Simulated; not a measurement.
**Cu3SbP4 under compression: one row to predict**

It was reached by relaxing an invented guess, and it needn't be the stable form of this composition.

Level of theory: DFT PBE, scalar-relativistic, plane waves, PAW. Cutoff 420 eV, Γ-centred 6×6×6 mesh (8-atom cell), Gaussian smearing of 0.10 eV, no spin polarisation.

```
Cu Sb P
1.0
     5.37988    0.00000    0.00000
     0.00000    5.37988    0.00000
     0.00000    0.00000    5.37988
Cu Sb P
3 1 4
Direct
  0.50000 0.50000 0.00000
  0.50000 0.00000 0.50000
  0.00000 0.50000 0.50000
  0.00000 0.00000 0.00000
  0.27155 0.27155 0.27155
  0.27155 0.72845 0.72845
  0.72845 0.27155 0.72845
  0.72845 0.72845 0.27155
```

The cell was set to several volumes, with shape and atoms relaxed at each where symmetry leaves them free. Pressure is positive in compression, and energies count from the lowest row. No row has a gap on its mesh.

| row | V (Å³/atom) | P (GPa) | ΔE (meV/atom) |
| --- | --- | --- | --- |
| 1 | 17.128 | 13.98 | 90.4 |
| 2 | 17.712 | ? | ? |
| 3 | 18.296 | 5.86 | 20.1 |
| 4 | 18.880 | 2.71 | 4.7 |
| 5 | 19.464 | 0.04 | 0.0 |
| 6 | 20.048 | -2.21 | 4.2 |
| 7 | 20.632 | -4.09 | 15.8 |
| 8 | 21.410 | -6.15 | 40.9 |

**Question.** Find B = −V·ΔP/ΔV from rows 4 and 6 and from rows 1 and 3, and from the two its slope B′ and its value B0 at zero pressure.

**Answer.** Rows 4 and 6 give −(18.880 + 20.048)/2 × (-2.21 − (2.71))/(20.048 − 18.880) = 82.0 GPa at a mean pressure of 0.25 GPa. Rows 1 and 3 give −(17.128 + 18.296)/2 × (5.86 − (13.98))/(18.296 − 17.128) = 123.1 GPa at a mean pressure of 9.92 GPa. So B′ = (123.1 − 82.0)/(9.92 − (0.25)) = 4.25 and B0 = 82.0 − 4.25 × (0.25) = 80.9 GPa. A third-order Birch–Murnaghan fit to all the energies gives B0 = 80.8 GPa and B′ = 4.7.

**Question.** Estimate the pressure and energy of row 2.

**Answer.** From row 5, V0 = 19.464 × (1 + (0.04)/80.9) = 19.474 Å³/atom. Murnaghan's form P = (B0/B′)·[(V0/V)^B′ − 1] gives (80.9/4.25) × [(19.474/17.712)^4.25 − 1] = 9.45 GPa; the computed pressure is 9.57 GPa, so the estimate is off by -0.12 GPa. The work of compression from row 3, with the mean of the two pressures, gives ΔE = 20.1 + (9.45 + 5.86)/2 × (18.296 − 17.712)/160.2 × 1000 = 48.0 meV/atom (1 eV/Å³ = 160.2 GPa); the computed value is 47.9 meV/atom.

These runs have no spin–orbit coupling, which can matter for Sb. All volumes keep the k mesh of the relaxed cell. A later test with randomly moved atoms came back to the same energy, though modes that don't fit the test's cell weren't probed.

Wall times with 8 atoms in the input, where recorded: PBE relaxation (7 runs), 36 to 50 s each; PBE cell relaxation (2 runs), 26 to 94 s each. They ran on one thread of Arm Neoverse V1. Launch command: `dft run input.yaml --threads 1 --pin off --max-ram 2560MiB --backend cpu --events-out ev --progress --plain --runs-dir out`. Each time covers all that its run computed. The hosts were shared with other jobs. The program was a development build.
